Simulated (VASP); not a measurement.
Rb2Te:

```
Te Rb
1.0
     0.00000    4.27617    4.27617
     4.27617    0.00000    4.27617
     4.27617    4.27617    0.00000
Te Rb
1 2
Cartesian
  0.0000 0.0000 0.0000
  2.1381 2.1381 2.1381
  6.4143 6.4143 6.4143
```

The cell was built by a generator and needn't be a form met in nature.

Base run:

| Quantity | Value |
| --- | --- |
| Program | VASP 6.6.1 |
| Functional | PBE |
| Potentials or basis | VASP PAW PBE potentials, release 64 (Te, Rb_sv) |
| Cutoff | 520 eV |
| k mesh | 4 × 4 × 4 |
| Occupations | gaussian, width 0.01 eV |
| Spin | no spin polarisation |

Its results: band gap on the k mesh 1.91 eV, indirect (least direct gap 2.11 eV); pressure 0.2 GPa.

Q: The run is repeated on the same cell with these changes: functional from PBE to HSE06; k mesh from 4 × 4 × 4 to 2 × 2 × 2. What comes out?

A: Band gap on the k mesh 2.66 eV, indirect (least direct gap 2.86 eV); pressure 0.1 GPa.

Several settings changed at once, so the effect can't be laid on one alone.

Caveats: some runs use coarse meshes; spin-orbit coupling is left out, which moves the levels of the heavy elements; the PAW data sets were made with another functional, which shifts forces and pressure a little (some runs).

A k mesh can miss the band edges.

Wall time of the runs with 3 atoms in the input: PBE single point, 25 s; HSE06 single point, 2.3 min. They ran on one MPI rank of Intel Xeon 6975P-C (Granite Rapids). Launch command: `mpirun -np 1 vasp_std > vasp.out`. Each time covers all that its run computed. The hosts were shared with other jobs.
